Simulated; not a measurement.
The calculation used an electronic-structure code, DFT PBE, scalar-relativistic, plane waves, PAW. Settings: cutoff 420 eV, Γ-centred meshes spaced at most about 0.3 Å⁻¹ (2π included), Gaussian smearing. No spin polarisation in the final relaxations.

These are static total energies at zero pressure. All come from trial cells, and lower structures may exist.

Task: Order these relaxed structures of Sn3GeO4 by energy, lowest first, with the energy over the lowest of them.
A.

```
Sn Ge O
1.0
     3.94100   -3.72551    0.00000
     3.94100    3.72551    0.00000
    -0.08857    0.00000    5.12630
Sn Ge O
3 1 4
Direct
  0.99834 0.49636 0.77360
  0.49636 0.99834 0.77360
  0.49722 0.49722 0.24052
  0.96653 0.96653 0.21304
  0.29916 0.29916 0.96053
  0.73686 0.73686 0.03902
  0.21719 0.79141 0.00150
  0.79141 0.21719 0.00150
```

B.

```
Sn Ge O
1.0
     3.81056    0.00000    0.00000
     0.00000    3.81056    0.00000
     0.00000    0.00000    9.89787
Sn Ge O
3 1 4
Direct
  0.50000 0.50000 0.12430
  0.50000 0.50000 0.60922
  0.00000 0.00000 0.88575
  0.00000 0.00000 0.39181
  0.00000 0.50000 0.00451
  0.00000 0.50000 0.48994
  0.50000 0.00000 0.00451
  0.50000 0.00000 0.48994
```

Result: A (0 meV/atom), B (15 meV/atom). Forms: A Cm; B P4mm. Counting O atoms around Ge and Sn (those within 1.25 times the shortest such distance or 1.15 times the sum of covalent radii; a plus sign parts nearer from farther groups; a slash parts the counts of unlike sites): A has Sn 2+2/4, Ge 3; B has Sn 4, Ge 4.

Weakly bound directions are ill-defined at this level, which has no dispersion term (Cm, P4mm), and this can change margins and order among such cells. Cells relaxed within their symmetry can be saddle points. Some structure types and database cells were kept out of the candidates from the start, so a known form may be missing.

Of two of the runs behind this (PBE cell relaxation; inputs of 8 atoms), the shorter took 2.9 min of wall time and the longer 9.8 min, on one thread of Arm Neoverse V2. Launch command: `dft run input.yaml --threads 1 --pin off --max-ram 2560MiB --backend cpu --events-out ev --progress --plain --runs-dir out`. The hosts were shared with other jobs. The program was a development build.
